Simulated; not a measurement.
Wanted: the native input for a run.

```yaml
Task: single point
Functional: PBE
Potentials_or_basis: built-in PAW
Cutoff: "420 eV (not typed: the program's choice for these potentials)"
k_mesh: 9 × 9 × 9
Occupations: gaussian, width 0.022 eV
Spin: no spin polarisation
```

Crystal: GaF.

```xyz
2
Lattice="0.0000 2.5770 2.5770 2.5770 0.0000 2.5770 2.5770 2.5770 0.0000" Properties=species:S:1:pos:R:3 pbc="T T T"
Ga    1.2885    1.2885    1.2885
F     0.0000    0.0000    0.0000
```

The cell was built by a generator and needn't be a form met in nature.

One way to write it, as run:

input.yaml

```yaml
crystal:
  lattice:
    - [0.0, 2.57696028, 2.57696028]
    - [2.57696028, 0.0, 2.57696028]
    - [2.57696028, 2.57696028, 0.0]
  atoms:
    - { symbol: Ga, position: [0.25, 0.25, 0.25] }
    - { symbol: F, position: [0.0, 0.0, 0.0] }
hamiltonian:
  xc: pbe
  pseudopotentials: { kind: paw }
kpoints:
  mp_grid: { grid: [9, 9, 9] }
scf:
  occupations: { method: gaussian, width: 0.022 }
output:
  forces: true
  stress: true
  eigenvalues: true
  write_density: true
  write_potential: true
  elf: true
  volumetric_format: npy
```

Potentials or basis: built-in PAW.

Run with:

```bash
$ dft run input.yaml --threads 2 --pin off --max-ram 5632MiB --backend cpu --events-out ev --progress --plain --runs-dir out
```

Results of the run:

```yaml
Pressure: 14.5 GPa
Band_gap_on_the_k_mesh: 1.01 eV, direct
```

Caveat: odd divisions of the mesh miss points on the zone boundary, where band edges often lie, so the gap on the mesh can be too wide; the pressure holds a Pulay correction of +0.4 GPa for the finite cutoff.

Wall time 1.2 s on 2 threads of Arm Neoverse V2 (shared host), peak memory 0.29 GiB.
